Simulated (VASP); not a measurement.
CsCrBr3:

```
Cr Br Cs
1.0
     5.50697    0.00000    0.00000
     0.00000    5.50697    0.00000
     0.00000    0.00000    5.50697
Cr Br Cs
1 3 1
Direct
  0.00000 0.00000 0.00000
  0.50000 0.00000 0.00000
  0.00000 0.50000 0.00000
  0.00000 0.00000 0.50000
  0.50000 0.50000 0.50000
```

The cell was built by a generator and needn't be a form met in nature.

- Program: VASP 6.6.1
- Task: relaxation of cell and atoms
- Functional: PBE
- Potentials or basis: VASP PAW PBE potentials, release 64 (Cr_pv, Br, Cs_sv)
- Cutoff: 600 eV
- k mesh: 3 × 3 × 3
- Occupations: fermi-dirac, width 0.1 eV
- Spin: collinear spin, typed start
- Starting moments: [3.7, 0.0, 0.0, 0.0, 0.0] μB

At the start: pressure -1.9 GPa; volume 33.40 Å³/atom.

Where does the relaxation end?

Over 3 steps the energy falls by 16.2 meV/atom and the volume is 30.89 Å³/atom (-7.5 %); space group Pm-3m (No. 221, to 0.05 Å); moment 4.00 μB per cell.

The path:
```
step  energy change (eV)  largest force (eV/Å)  pressure (GPa)  volume (Å³)
   1              0.0000                0.0000           -1.89       167.01
   2             -0.0746                0.0000           -0.59       157.66
   3             -0.0809                0.0000           -0.03       154.46
```

Final structure:
```
Cr Br Cs
1.0
     5.36542    0.00000    0.00000
     0.00000    5.36542    0.00000
     0.00000    0.00000    5.36542
Cr Br Cs
1 3 1
Direct
  0.00000 0.00000 0.00000
  0.50000 0.00000 0.00000
  0.00000 0.50000 0.00000
  0.00000 0.00000 0.50000
  0.50000 0.50000 0.50000
```

Caveat: the k mesh is coarse (spacing up to 0.38 Å⁻¹), so the values aren't converged.

Timing: the PBE cell relaxation behind this (5 atoms in its input) took 2.1 min of wall time on one MPI rank of Intel Xeon Platinum 8559C (Emerald Rapids). Launch command: `mpirun -np 1 vasp_std > vasp.out`. The host was shared with other jobs.
